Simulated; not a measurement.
# RuN, rocksalt type: one geometry, two states

An SCF can end in more than one state. Here RuN, rocksalt type, a structure type of another compound, with these elements put in, is run from each state found earlier: which lies lowest, and what else changes?

Program: an electronic-structure code. Level of theory: DFT, r2SCAN, plane waves, PAW. These are calculated values, not measurements.

### Step 1. The structure

Symmetry: Fm-3m, No. 225, cubic system. Conventional cell: a = 4.278 Å, b = 4.278 Å, c = 4.278 Å, α = 90.00°, β = 90.00°, γ = 90.00°. Around Ru (site symmetry m-3m) lie 6 N at 2.14 Å. Around N (site symmetry m-3m) lie 6 Ru at 2.14 Å.

As a file:

```
CELL_PARAMETERS angstrom
4.27823 2.13911 2.13911
2.13911 4.27823 2.13911
2.13911 2.13911 4.27823
ATOMIC_POSITIONS crystal
Ru 0.00000 0.00000 0.00000
Ru 0.50000 0.50000 0.50000
N 0.25000 0.25000 0.25000
N 0.75000 0.75000 0.75000
```

The states: A, Ru1 up, Ru2 down (collinear spin); B, Ru1 up, Ru2 up (collinear spin). Each run reads its own saved solution as saved_state.

### Step 2. Run from state A

input.yaml

```yaml
crystal:
  lattice:
    - [4.27822996, 2.13911498, 2.13911498]
    - [2.13911498, 4.27822996, 2.13911498]
    - [2.13911498, 2.13911498, 4.27822996]
  atoms:
    - { symbol: Ru, position: [0.0, 0.0, 0.0], spin: 5.0 }
    - { symbol: Ru, position: [0.5, 0.5, 0.5], spin: -5.0 }
    - { symbol: "N", position: [0.25, 0.25, 0.25] }
    - { symbol: "N", position: [0.75, 0.75, 0.75] }
kpoints:
  mp_grid: { grid: [7, 7, 7], shift: [0, 0, 0] }
magnetization:
  spin_polarized: true
scf:
  occupations: { method: fermi_dirac, width: 0.0969 }
  lower_state_search: "off"
  max_iter: 200
hamiltonian:
  pseudopotentials: { kind: paw }
  xc: r2scan
basis:
  ecutwfc: 500
  fft_grid_basis: typed
output:
  forces: true
  stress: true
  eigenvalues: true
  bader: true
  populations: true
  elf: true
  write_potential: true
  volumetric_format: npy
  dos:
    e_range: [-12, 8]
    de: 0.05
    projected: { site_lists: { "N": ["N"], Ru: [Ru] } }
checkpoint:
  read: saved_state
```

The program printed, shortened:

```text
Warning: RAYON_NUM_THREADS=1 ignored (pool sized by the plan → 1); use --threads N
[...]
Pseudopotentials: kind: paw
Pseudopotential: Ru, paw, valence charge 16, recommended cutoff 500 eV (meta_gga), Ru.paw
Pseudopotential: N, paw, valence charge 5, recommended cutoff 500 eV (meta_gga), N.paw
Functional definition: r2SCAN
[...]
Crystal: 4 atoms, lattice volume = 39.153 Å³
Basis set: ecut = 500 eV, 1033 PW (Γ), exchange–correlation on 160×160×160 points (64 copies of the dense FFT grid, shifted against one another)
Bands: 32, of which v1, the nominal top of the filled ones, is band 21 counted from 1 (20 counted from 0)
Symmetry: 12 space group operations
Space group: R-3m (ITA 166), of the structure as read, at distance tolerance 3.4e-5 Å
Magnetic group: BNS 166.102 (UNI 1332), of the structure as read, at distance tolerance 3.4e-5 Å
k-points: 44 of 343
[...]
Starting moments: Σ|m| = 10 μB on 2 of 4 sites; this step starts from the density that it was given
[...]
the translation (0.5, 0.5, 0.5) carries every atom to within crystal.symmetry.tolerance of an atom of its element with the starting moment reversed, but both spin channels are solved: the run starts from a saved state that isn't shown to keep it, or this solve from the single point that [...]
SCF converged after 14 iterations
Magnetization: -0.0000 μB (21.0000 up, 21.0000 down)
Absolute magnetization: 1.4241 μB (∫|ρ↑−ρ↓|, with the PAW one-centre terms)
Spin contamination: 0.5213 ħ² per cell (⟨S²⟩ above its minimum at these occupations)
Per-site moments (μB) at R_I (Å): [(0.5716085517028094, 0.8823849292499999), (-0.5716103901285849, 0.8823849292500001), (-2.3000875751872062e-7, 0.8823849292500001), (-2.3000875750534022e-7, 0.8823849292499999)]
Free energy (F): -12547.902767 eV
[...]
E sigma→0 (E₀):  -12547.831775 eV
Entropy (-TS):   -0.141984 eV (-35.496 meV/atom)
Fermi energy:    20.598766 eV
[...]
--- Forces (eV/Å), atoms counted from 1 ---
  atom   1  Ru    -0.00000000     0.00000000    -0.00000000
  atom   2  Ru     0.00000000     0.00000000    -0.00000000
  atom   3  N     -0.00000023    -0.00000023    -0.00000023
  atom   4  N      0.00000023     0.00000023     0.00000023
[...]
--- Stress (GPa, compression-positive) ---
        3.945771       1.298938       1.298938
        1.298938       3.945771       1.298938
        1.298938       1.298938       3.945771
  P = ⅓ Tr σ = 3.9458 GPa (39.458 kbar)
--- Band table (eV; the first three rows and the last of 88) ---
[...]
--- Löwdin populations: 4 sites ---
  site symbol       q [e]    m [muB]
     0     Ru     15.2426     0.6820
     1     Ru     15.2426    -0.6820
     2      N      5.7009    -0.0000
     3      N      5.7009    -0.0000
  spilling = 0.002692 (of n_electrons = 42.000000)
--- Bader charges: 4 sites ---
  site symbol  charge [e]  shift [e]    m [muB]
     0     Ru      1.1916     0.0025     0.6942
     1     Ru      1.1916     0.0025    -0.6942
     2      N     -1.1917     0.0025     0.0000
     3      N     -1.1917     0.0025     0.0000
  estimated error of the sums over rays = 3.9e-4 e
```

Run time: 36 s. Hardware: 1 thread of an x86-64 CPU, shared host; peak memory 0.73 GiB.

### Step 3. State A: levels and charges

States per cell by energy window, from dos.tsv and pdos.tsv (tetrahedra; eV from the Fermi level):

```tsv
from	to	total	up	down	N p	Ru d
-8.0	-7.0	2.30	1.15	1.15	1.27	0.87
-7.0	-6.0	5.17	2.59	2.59	2.84	2.19
-6.0	-5.0	2.27	1.13	1.13	1.11	1.11
-5.0	-4.0	0.62	0.31	0.31	0.35	0.27
-4.0	-3.0	0.97	0.48	0.48	0.31	0.64
-3.0	-2.0	1.59	0.79	0.79	0.32	1.23
-2.0	-1.0	3.56	1.78	1.78	0.39	3.10
-1.0	0.0	3.75	1.88	1.88	0.58	3.08
0.0	1.0	3.42	1.71	1.71	0.80	2.50
1.0	2.0	1.61	0.80	0.80	0.40	0.99
2.0	3.0	2.05	1.03	1.03	0.56	1.16
3.0	4.0	1.50	0.75	0.75	0.57	0.78
4.0	5.0	1.55	0.78	0.78	0.68	0.78
```

By element, from the tables in the log (a charge is positive for electrons lost): Löwdin charges also hold the electrons that the projection spills.

```tsv
element	atoms	Bader charge (e)	Bader volume (Å³)	Löwdin charge (e)	Bader moment, size (μB)
Ru	2	+1.19	11.1	+0.76	0.69
N	2	-1.19	8.5	-0.70	0.00
```

Löwdin charges rest on a small set of atomic orbitals that misses 0.3 % of the electrons, so they need not add up to the cell's charge and can differ from Bader's even in sign.

The main site moments: Ru1 up, Ru2 down.

### Step 4. Run from state B

input.yaml, as its differences from that of step 2:

```diff
@@ -7,3 +7,3 @@
     - { symbol: Ru, position: [0.0, 0.0, 0.0], spin: 5.0 }
-    - { symbol: Ru, position: [0.5, 0.5, 0.5], spin: -5.0 }
+    - { symbol: Ru, position: [0.5, 0.5, 0.5], spin: 5.0 }
     - { symbol: "N", position: [0.25, 0.25, 0.25] }
@@ -12,2 +12,13 @@
   mp_grid: { grid: [7, 7, 7], shift: [0, 0, 0] }
+  band_path:
+    path:
+      - [0.0, 0.0, 0.0]
+      - [0.5, 1.0, 0.5]
+      - [0.875, 1.25, 0.875]
+      - [1.125, 1.125, 0.75]
+      - [0.0, 0.0, 0.0]
+      - [1.0, 1.0, 1.0]
+      - [1.0, 1.25, 0.75]
+      - [0.5, 1.0, 0.5]
+    npoints: 8
 magnetization:
```

The program printed, shortened:

```text
Warning: RAYON_NUM_THREADS=1 ignored (pool sized by the plan → 1); use --threads N
[...]
[... 4 set-up lines as earlier in the session ...]
[...]
Crystal: 4 atoms, lattice volume = 39.153 Å³
Basis set: ecut = 500 eV, 1033 PW (Γ), exchange–correlation on 160×160×160 points (64 copies of the dense FFT grid, shifted against one another)
Bands: 32, of which v1, the nominal top of the filled ones, is band 21 counted from 1 (20 counted from 0)
Symmetry: 24 space group operations
Space group: Fm-3m (ITA 225), of the structure as read, at distance tolerance 3.4e-5 Å
Magnetic group: BNS 225.116 (UNI 1618), of the structure as read, at distance tolerance 3.4e-5 Å
k-points: 44 of 343
[...]
  atom   1  Ru     0.00000000    -0.00000000     0.00000000
  atom   2  Ru     0.00000000     0.00000000     0.00000000
  atom   3  N      0.00000000     0.00000000     0.00000000
  atom   4  N      0.00000000     0.00000000     0.00000000
[...]
--- Stress (GPa, compression-positive) ---
        5.264717      -0.164523      -0.164523
       -0.164523       5.264717      -0.164523
       -0.164523      -0.164523       5.264717
  P = ⅓ Tr σ = 5.2647 GPa (52.647 kbar)
--- Band table (eV; the first three rows and the last of 88) ---
[...]
--- Löwdin populations: 4 sites ---
  site symbol       q [e]    m [muB]
     0     Ru     15.2230     0.9848
     1     Ru     15.2230     0.9848
     2      N      5.7190     0.2270
     3      N      5.7190     0.2270
  spilling = 0.002765 (of n_electrons = 42.000000)
--- Bader charges: 4 sites ---
  site symbol  charge [e]  shift [e]    m [muB]
     0     Ru      1.2070     0.0025     1.0113
     1     Ru      1.2070     0.0025     1.0113
     2      N     -1.2070     0.0025     0.1974
     3      N     -1.2070     0.0025     0.1974
  estimated error of the sums over rays = 4.3e-4 e
```

Wall time 31 s (1 thread of an x86-64 CPU, shared host); peak memory 0.72 GiB.

### Step 5. What state B looks like

States per cell by energy window, from dos.tsv and pdos.tsv (tetrahedra; eV from the Fermi level):

```tsv
from	to	total	up	down	N p	Ru d
-8.0	-7.0	2.31	1.22	1.09	1.27	0.85
-7.0	-6.0	5.18	2.71	2.46	2.81	2.23
-6.0	-5.0	2.41	0.92	1.50	1.21	1.16
-5.0	-4.0	0.83	0.27	0.56	0.45	0.37
-4.0	-3.0	0.86	0.68	0.18	0.29	0.55
-3.0	-2.0	1.86	1.23	0.62	0.35	1.47
-2.0	-1.0	3.21	2.15	1.05	0.37	2.77
-1.0	0.0	4.02	2.02	2.00	0.69	3.23
0.0	1.0	3.11	0.65	2.46	0.65	2.35
1.0	2.0	1.74	0.85	0.88	0.44	1.08
2.0	3.0	2.02	1.08	0.94	0.55	1.15
3.0	4.0	1.59	0.73	0.86	0.61	0.83
4.0	5.0	1.48	0.56	0.92	0.65	0.73
```

By element, from the tables in the log (a charge is positive for electrons lost): Löwdin charges also hold the electrons that the projection spills.

```tsv
element	atoms	Bader charge (e)	Bader volume (Å³)	Löwdin charge (e)	Bader moment, size (μB)
Ru	2	+1.21	11.1	+0.78	1.01
N	2	-1.21	8.5	-0.72	0.20
```

The Löwdin projection spills 0.3 % of the electrons and depends on the orbitals chosen; where it disagrees with Bader's partition, neither is an observable.

The main site moments: Ru1 up, Ru2 up.

### Step 6. Comparison

```tsv
state	free energy (meV/atom)	largest site moment (μB)	size of the net moment (μB/cell)	gap (eV)	pressure (GPa)	largest force (eV/Å)	SCF cycles
A	36.8	0.57	0.00	metal	3.9	0.00	14
B	0.0	0.84	2.42	metal	5.3	0.00	9
```

State B wins by 36.8 meV per atom over A. At the same volume their pressures differ by 1.3 GPa. Every run converged, so convergence alone does not show that a state is the lowest.

Keep in mind: the k mesh is coarse for a cell without a gap.
